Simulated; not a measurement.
# LiAl: the cost of one run

Program: an electronic-structure code. Level of theory: DFT PBE, scalar-relativistic, plane waves, PAW. These are calculated values, not measurements.

## 1. Starting point

It takes space group Fd-3m (No. 227, cubic). Conventional cell: a = 6.327 Å, b = 6.327 Å, c = 6.327 Å, α = 90.00°, β = 90.00°, γ = 90.00°. Li (site symmetry -43m) is surrounded by 4 Li at 2.74 Å and 4 Al at 2.74 Å. Al (site symmetry -43m) has 4 Li at 2.74 Å and 4 Al at 2.74 Å as nearest neighbours.

Structure file:

```
Li Al
1.0
     0.00000    3.16339    3.16339
     3.16339    0.00000    3.16339
     3.16339    3.16339    0.00000
Li Al
2 2
Direct
  0.25000 0.25000 0.25000
  0.00000 0.00000 0.00000
  0.75000 0.75000 0.75000
  0.50000 0.50000 0.50000
```

The structure comes from the Materials Project (structure only).

## 2. A change within the space group

The change: strain xx, yy, zz, yz, xz, xy = +0.6, +0.6, +0.6, +0.0, +0.0, +0.0 %.

Contents of input.yaml:

```yaml
crystal:
  lattice:
    - [0.0, 3.1824363349, 3.1824363349]
    - [3.1824363349, 0.0, 3.1824363349]
    - [3.1824363349, 3.1824363349, 0.0]
  atoms:
    - { symbol: Li, position: [0.25, 0.25, 0.25] }
    - { symbol: Li, position: [0.0, 0.0, 0.0] }
    - { symbol: Al, position: [0.75, 0.75, 0.75] }
    - { symbol: Al, position: [0.5, 0.5, 0.5] }
basis:
  ecutwfc: 420
kpoints:
  mp_grid: { grid: [12, 12, 12] }
hamiltonian:
  xc: pbe
scf:
  occupations: { method: gaussian, width: 0.1 }
output:
  forces: true
  stress: true
  eigenvalues: true
```

**Question.** How long does this run take on 1 thread of an x86-64 CPU, shared host, and how much memory does it need?

About 2.5 s, with a peak of 0.38 GiB.
